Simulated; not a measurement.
## Structures of Na₃H: which is lowest?

Plane-wave DFT with scalar-relativistic PAW potentials, cutoff 420 eV, Γ-centred meshes chosen by cell and gap, Gaussian smearing with energies taken to zero width. Every cell was relaxed (cell and atoms) in a run of its own, within the symmetry of its start. Functional: PBE.

Relaxed structures (starts from databases or built by putting these elements on another compound's sites):
A. Fm-3m, 4 atoms in the computed cell, a = 7.537 Å; sites (symmetry × multiplicity) Na -43m × 8 + m-3m × 4, H m-3m × 4; start: built
B. Pm-3m, 4 atoms in the computed cell, a = 4.720 Å; sites (symmetry × multiplicity) Na 4/mm.m × 3, H m-3m × 1; start: built

Rank them by energy. Could pressure change the order?

| structure | group | E − E(lowest) (meV/atom) | V (Å³/atom) | gap on mesh (eV) |
| --- | --- | --- | --- | --- |
| B | Pm-3m | 0.0 | 26.29 | 0.00 |
| A | Fm-3m | 103 | 26.76 | 0.00 |

B is lowest, 103 meV/atom under A. The lowest is also the densest of these, so pressure wouldn't bring one of the others in at first order. Other structures may lie lower than all of these, and vibrations aren't counted.

Run times: of two timed runs behind this (PBE cell relaxation; inputs of 4 atoms), the shorter needed 30 s of wall time and the longer 41 s, on one thread of Arm Neoverse N1. The hosts were shared, so the times are rough. The program was a development build.
